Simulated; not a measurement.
Theory: DFT PBE, scalar-relativistic, plane waves, PAW. All cells share a 420 eV cutoff and Γ-centred k meshes spaced at most about 0.3 Å⁻¹ (about 0.25 or finer for metals, 2π included). No spin polarisation.

Temperature and zero-point effects are left out.

Two forms of SnGe2N2 were relaxed alike.

A.

```
CELL_PARAMETERS angstrom
2.73697 -1.52829 0.00000
2.73697 1.52829 0.00000
-0.10959 0.00000 9.00664
ATOMIC_POSITIONS crystal
Sn 0.00000 0.00000 0.50000
Ge 0.20228 0.20228 0.13168
Ge 0.79772 0.79772 0.86832
N 0.46863 0.46863 0.77532
N 0.53137 0.53137 0.22468
```

B.

```
CELL_PARAMETERS angstrom
1.55238 0.89626 12.94102
-1.55238 0.89626 12.94102
0.00000 -1.79253 12.94102
ATOMIC_POSITIONS crystal
Sn 0.00000 0.00000 0.00000
Ge 0.46724 0.46724 0.46724
Ge 0.53276 0.53276 0.53276
N 0.78407 0.78407 0.78407
N 0.21593 0.21593 0.21593
```

Task: Which is lower in energy, and by how much?

Result: B is lower, by 51 meV/atom. A has space group C2/m (No. 12), 15.1 Å³/atom and no gap on its mesh; B has space group R-3m (No. 166), 21.6 Å³/atom and no gap. Counting N atoms around Ge and Sn (those within 1.25 times the shortest such distance or 1.15 times the sum of covalent radii, 1.27 where that leaves under three; a plus sign parts nearer from farther groups; the shortest distance is added where it exceeds 1.18 times the sum of covalent radii), A has Sn 4+2 from 2.9 Å, Ge 3 and B has Sn 6+6 from 4.9 Å, Ge 3. B holds Ge–Ge pairs (shortest 2.54 Å); in A the shortest Ge–Ge distance is 2.88 Å, near bonding range too. Even the lower one lies +0.26 eV/atom against the reference forms of the elements (uncorrected), so neither is stable at this level. In A, Sn is surrounded by 4 N at 2.92 Å and 6 Sn at 3.06–3.13 Å; around Ge lie 3 N at 1.98 Å; N is surrounded by 3 Ge at 1.98 Å and 2 Sn at 2.92 Å. In B, around Sn lie 6 Sn at 3.10 Å; around Ge lie 3 N at 1.90 Å and 1 Ge at 2.54 Å; around N lie 3 Ge at 1.90 Å. Both come from invented guesses. The lowest form computed isn't among them: it has space group P-6m2 (No. 187), 21.6 Å³/atom and lies 8 meV/atom below the best shown.

Weakly bound directions are ill-defined at this level, which has no dispersion term (R-3m), and this can change margins and order among such cells. The zero gap of C2/m may come from the functional, which often closes small gaps. Cells relaxed within their symmetry can be saddle points. Some structure types and database cells were kept out of the candidates from the start, so a known form may be missing.
